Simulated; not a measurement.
## Rb2ThF6: input and output

The input, for the program (plane waves, PAW):

```yaml
crystal:
  lattice:
    - [3.206303, 6.266529, -0.132004]
    - [-3.354951, 6.352351, -0.015279]
    - [-0.065264, -0.047544, 3.796513]
  atoms:
    - { symbol: F, position: [0.222153, 0.782264, 0.501459] }
    - { symbol: F, position: [0.772774, 0.008171, 0.497515] }
    - { symbol: F, position: [0.010298, 0.20791, 0.501861] }
    - { symbol: Rb, position: [0.338937, 0.331907, 0.512792] }
    - { symbol: Rb, position: [0.665555, 0.672822, 0.514542] }
    - { symbol: F, position: [0.640331, 0.360721, 0.993422] }
    - { symbol: F, position: [0.349523, 0.007059, 0.005658] }
    - { symbol: F, position: [0.003658, 0.640114, 0.003665] }
    - { symbol: Th, position: [0.99607, 0.003039, 0.000739] }
kpoints:
  mp_grid: { grid: [3, 3, 5], shift: [0.5, 0.5, 0.0] }
magnetization:
  spin_polarized: false
scf:
  occupations: { method: fermi_dirac, width: 0.0258 }
  lower_state_search: "off"
  max_iter: 200
hamiltonian:
  pseudopotentials: { kind: paw }
  xc: { exchange: r2scan, correlation: pbe }
basis:
  ecutwfc: 500
  fft_grid_basis: typed
output:
  forces: true
  stress: true
  eigenvalues: true
  bader: true
  populations: true
  elf: true
  write_potential: true
  volumetric_format: npy
  dos:
    e_range: [-12, 8]
    de: 0.05
    projected: { site_lists: { F: [F], Rb: [Rb], Th: [Th] } }
checkpoint:
  read: saved_state
```

The run starts from an earlier solution of this cell. 

Output (shortened):

```
SCF iter   1: F=-24673.1066 eV  Δρ=7.36e-4  dr2=1.14e-4  dr2_τ=7.57e-4
SCF iter   2: F=-24673.1068 eV  Δρ=3.87e-4  dr2=3.85e-5  dr2_τ=1.11e-4
SCF iter   3: F=-24673.1069 eV  Δρ=1.21e-4  dr2=1.31e-5  dr2_τ=1.78e-6
SCF iter   4: F=-24673.1069 eV  Δρ=3.12e-5  dr2=8.09e-7  dr2_τ=3.32e-7
SCF iter   5: F=-24673.1069 eV  Δρ=8.96e-6  dr2=8.11e-8  dr2_τ=2.66e-8
Free energy (F): -24673.1069 eV
Harris-Foulkes:  -24673.1069 eV  (|F-HF|=1.36e-7)
Internal energy: -24673.1069 eV  (E = F + TS)
E sigma→0 (E₀):  -24673.1069 eV
Fermi energy:    6.1362 eV
--- Forces (eV/Å), atoms counted from 1 ---
  atom   1  F     -0.0209    -0.1982     0.1207
  atom   2  F      0.5219     0.6860    -0.0675
  atom   3  F     -0.2273    -0.7468    -0.0413
  atom   4  Rb    -0.5355    -0.3928    -0.0404
  atom   5  Rb     0.0557     0.2352    -0.0319
  atom   6  F      1.0879     0.0177     0.0106
  atom   7  F     -0.3419    -1.2360     0.1019
  atom   8  F     -0.6787     1.2596    -0.0187
  atom   9  Th     0.1388     0.3754    -0.0335
--- Stress (GPa, compression-positive) ---
       -1.5994       0.7879       0.9107
        0.7879      -8.5875       0.6672
        0.9107       0.6672      -2.4845
  P = ⅓ Tr σ = -4.2238 GPa (-42.238 kbar)
--- Löwdin populations: 9 sites ---
  site symbol       q [e]
     0      F      7.4552
     1      F      7.4875
     2      F      7.4754
     3     Rb      8.1369
     4     Rb      8.1364
     5      F      7.5584
     6      F      7.6298
     7      F      7.6541
     8     Th     10.2625
  spilling = 0.0028 (of n_electrons = 72.0000)
--- Bader charges: 9 sites ---
  site symbol  charge [e]  shift [e]
     0      F     -0.7976     0.0001
     1      F     -0.8057     0.0000
     2      F     -0.8001     0.0000
     3     Rb      0.9130     0.0000
     4     Rb      0.9145     0.0000
     5      F     -0.8101     0.0001
     6      F     -0.8321     0.0000
     7      F     -0.8425     0.0000
     8     Th      3.0606     0.0002
```

Origin: a strained cell with displaced atoms, so it need not be a known compound.

Run time: the run behind this (9 atoms in its input) took 1.9 min of wall time on one thread (processor not recorded). The program was a development build.
